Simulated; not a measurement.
Ribbons are cut from the relaxed ZrS2 monolayer (P-3m1, bond 2.57 Å, gap on the mesh 1.20 eV); N counts dimer lines (armchair) or zigzag chains, and the edge energy is per length, the mean of both edges over the sheet.

Computed with DFT PBE, scalar-relativistic, plane waves, PAW.

Cutoff 420 eV, Gaussian smearing of 0.05 eV, energies at zero smearing, symmetry of each start kept, collinear spin where a moment is listed.

Task: Order these by edge energy, lowest first.
A. armchair, N = 5
B. zigzag, N = 3, edge spins started parallel

Result: B (0.198 eV/Å), A (0.285 eV/Å).

```
                                     start atoms k mesh edge energy (eV/Å) period (Å) gap on the mesh (eV) highest filled level or Fermi level under vacuum (eV) size of the moment (μB per cell)
zigzag, N = 3, edge spins started parallel      9  1×1×15               0.198       3.623                  1.26                                                   6.62                              0.00
                           armchair, N = 5     15   1×1×5               0.285       6.426                  1.03                                                      -                                 -
```

An odd mesh misses points on the zone edge, so a gap read on it can be too wide.

Edges run without spin may have a lower magnetic state.

Cost: 2 runs of about 14 core-minutes in all, on Arm Neoverse V1 (shared hosts).